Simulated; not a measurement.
## Trial structures of Be2Se3: starts and ends

Theory: DFT PBE, scalar-relativistic, plane waves, PAW. All cells share a 420 eV cutoff and Γ-centred k meshes spaced at most about 0.3 Å⁻¹ (about 0.25 or finer for metals, 2π included). No spin polarisation in the final relaxations.

Each guess was relaxed in cell and atoms at zero pressure, within the symmetry of its start. All energies are static (0 K, no zero-point motion). Coordination counts Se atoms around Be (those within 1.25 times the shortest such distance or 1.15 times the sum of covalent radii, 1.27 where that leaves under three; a plus sign parts nearer from farther groups).

```csv
guess,made from,start group,V start (Å³/atom),end group,V end (Å³/atom),coordination at the end,gap on mesh (eV),E over the lowest end (meV/atom)
1,P2Rh3 type,P-4m2,17.1,P-4m2,17.4,Be 6,0,322
2,random cell,P6/mmm,24.1,P6/mmm,23.6,Be 6,0,424
3,Mg2C3 type,C2/m,16.1,?,?,?,?,?
4,Ga3Ni2 type,P-3m1,18.2,P-3m1,17.5,Be 8,0,571
5,random cell,I4/mmm,21.9,I4/mmm,23.3,Be 1+4,0,199
6,Nd2O3 type,P321,18.1,P-62m,21.3,Be 3,0,0
7,Br2Cl3 type,R-3m,26.5,R-3m,24.1,Be 3,0,387
```

Guess 3 as it starts:

```cif
data_structure
_symmetry_space_group_name_H-M 'P 1'
_symmetry_Int_Tables_number 1
_cell_length_a 3.8269
_cell_length_b 3.8269
_cell_length_c 5.6627
_cell_angle_alpha 100.159
_cell_angle_beta 100.159
_cell_angle_gamma 88.425
_cell_volume 80.35
loop_
_atom_site_label
_atom_site_type_symbol
_atom_site_fract_x
_atom_site_fract_y
_atom_site_fract_z
_atom_site_occupancy
Be1 Be 0.19130 0.19130 0.79890 1
Be2 Be 0.80870 0.80870 0.20110 1
Se1 Se 0.70110 0.70110 0.73850 1
Se2 Se 0.29890 0.29890 0.26150 1
Se3 Se 0.50000 0.50000 0.50000 1
```

**Question.** Fill in the missing row: what does this guess relax into, and where does it rank?

**Answer.** It ends in space group C2/m (No. 12), with a = 5.553 Å, b = 7.324 Å, c = 5.630 Å, β = 100.2°, 22.5 Å³/atom and no gap; its coordination is Be 3. It lies 118 meV/atom over the lowest end, above guess 6 and below guess 5. Counting Se atoms around Be, this end and the lowest (guess 6) both have Be 3.

```cif
data_structure
_symmetry_space_group_name_H-M 'P 1'
_symmetry_Int_Tables_number 1
_cell_length_a 4.5954
_cell_length_b 4.5954
_cell_length_c 5.6301
_cell_angle_alpha 96.171
_cell_angle_beta 96.171
_cell_angle_gamma 105.657
_cell_volume 112.66
loop_
_atom_site_label
_atom_site_type_symbol
_atom_site_fract_x
_atom_site_fract_y
_atom_site_fract_z
_atom_site_occupancy
Be1 Be 0.20496 0.20496 0.19884 1
Be2 Be 0.79504 0.79504 0.80116 1
Se1 Se 0.81829 0.81829 0.18368 1
Se2 Se 0.18171 0.18171 0.81632 1
Se3 Se 0.50000 0.50000 0.50000 1
```

Formation energies are uncorrected and refer to the elements' standard structures at the same level.

**Question.** Is the lowest end bound against the elements?

**Answer.** Yes: its formation energy is −0.27 eV/atom. It lies below the elements, which doesn't yet make it stable against other compounds or structures.

No dispersion correction is applied, so the spacing and binding between layers, chains or molecules are poorly described (C2/m, P-4m2, R-3m), and this can change margins and order among such cells. A magnetic state wasn't ruled out in cells without spin, among them I4/mmm, P-4m2, R-3m. The reference form of Se is held partly by dispersion forces, which this level lacks. Cells relaxed within their symmetry can be saddle points. A lower structure may well exist outside this small set. Some types were kept out of the candidates beforehand, so the set may lack a known form.

The ranking broadly favours low coordination of beryllium: the two lowest ends have Be 3 and the highest has Be 8. This fits a very small cation with only 2s and 2p valence orbitals, around which many selenium atoms crowd one another. Guess 7 breaks the pattern, with Be 3 but 387 meV/atom, so coordination alone doesn't set the energy.

The missing gaps point to the anions. With divalent beryllium, three separate selenide ions would be short of electrons, leaving holes in the Se 4p band unless Se–Se bonds take them up. In the C2/m end, beryllium sits in flat triangles and selenium forms nearly straight rows in which two shorter contacts are followed by one longer one, even the shorter ones longer than a normal single bond. This suggests partial, delocalised Se–Se bonding rather than closed-shell diselenide pairs.

Beryllium's usual preference is tetrahedral, as in semiconducting BeSe. Decomposition into BeSe and selenium is therefore the likely threat to this composition, and the negative formation energy doesn't test it.

Run times: 7 of the runs behind this (PBE cell relaxation; inputs of 5 atoms) took 2.2 to 13 min of wall time each (median 3.5 min), on one thread of AMD EPYC (Zen 3). Launch command: `dft run input.yaml --threads 1 --pin off --max-ram 2560MiB --backend cpu --events-out ev --progress --plain --runs-dir out`. The hosts were shared, and the program was a development build.
